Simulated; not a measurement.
Method: DFT PBE, scalar-relativistic, plane waves, PAW. Cutoff 420 eV, Γ-centred meshes of about 0.25 Å⁻¹ or finer for metals and 0.3 Å⁻¹ for insulators (2π included), Gaussian smearing. No spin polarisation.

Temperature and zero-point effects are left out.

Two forms of Nb2PdS5 were relaxed alike.

A.

```
Nb Pd S
1.0
     2.38037   -5.92602    0.00000
     2.38037    5.92602    0.00000
     0.00000    0.00000   12.42577
Nb Pd S
4 2 10
Direct
  0.11278 0.88722 0.93151
  0.11278 0.88722 0.56849
  0.88722 0.11278 0.43151
  0.88722 0.11278 0.06849
  0.77553 0.22447 0.75000
  0.22447 0.77553 0.25000
  0.92709 0.07291 0.88238
  0.92709 0.07291 0.61762
  0.65965 0.34035 0.92325
  0.65965 0.34035 0.57675
  0.07291 0.92709 0.38238
  0.07291 0.92709 0.11762
  0.34035 0.65965 0.42325
  0.34035 0.65965 0.07675
  0.22727 0.77273 0.75000
  0.77273 0.22727 0.25000
```

B.

```
Nb Pd S
1.0
     6.27945   -1.65189    0.00000
     6.27945    1.65189    0.00000
    -4.76860    0.00000   15.01633
Nb Pd S
4 2 10
Direct
  0.43051 0.43051 0.81817
  0.56949 0.56949 0.18183
  0.85516 0.85516 0.62428
  0.14484 0.14484 0.37572
  0.00000 0.00000 0.50000
  0.00000 0.00000 0.00000
  0.35328 0.35328 0.49642
  0.64672 0.64672 0.50358
  0.16908 0.16908 0.11657
  0.83092 0.83092 0.88343
  0.92074 0.92074 0.11729
  0.07926 0.07926 0.88270
  0.74327 0.74327 0.30830
  0.25673 0.25673 0.69170
  0.50574 0.50574 0.69048
  0.49427 0.49427 0.30952
```

Question: Which would you expect to be lower, and how large is the difference?

Answer: B is lower, by 281 meV/atom. A has space group Cmcm (No. 63), 21.9 Å³/atom and no gap on its mesh; B has space group C2/m (No. 12), 19.5 Å³/atom and no gap. Counting S atoms around Nb and Pd (those within 1.25 times the shortest such distance or 1.15 times the sum of covalent radii, 1.27 where that leaves under three; a slash parts the counts of unlike sites), A has Nb 5, Pd 6 and B has Nb 6/7, Pd 4. The denser one is the lower, and pressure would at first widen the difference. In A, Nb is surrounded by 4 S at 2.28–2.45 Å and 1 S at 2.63 Å; Pd is surrounded by 6 S at 2.44–2.55 Å; S on a site of symmetry m is surrounded by 2 Nb at 2.28–2.36 Å and 1 Pd at 2.44 Å; 2 more sites not described. In B, Nb on its first site is surrounded by 6 S at 2.47–2.48 Å and 2 Pd at 3.19 Å; Pd on its first site is surrounded by 4 S at 2.46 Å and 2 Nb at 3.05 Å; S on its first site has 2 Pd at 2.46 Å and 3 Nb at 2.60–2.73 Å; 6 more sites not described. Both come from trial cells of a structure search.

The zero gap of C2/m may come from the functional, which often closes small gaps, or the cell may be a true semimetal. Trial moments fell under 0.15 μB along the way in Cmcm; another start might hold them. Cells relaxed within their symmetry can be saddle points.

Wall time of the runs with 16 atoms in the input, where recorded: PBE single point (2 runs), 1.9 min each on one thread; PBE cell relaxation (2 runs), 69 s to 13 min each on 1 to 4 threads. They ran on Arm Neoverse V2. Launch command of the longest: `dft run input.yaml --threads 1 --pin off --max-ram 2560MiB --backend cpu --events-out ev --progress --plain --runs-dir out`. The times give a sense of scale, and aren't a controlled comparison. The hosts were shared, so the times are rough. The program was a development build.
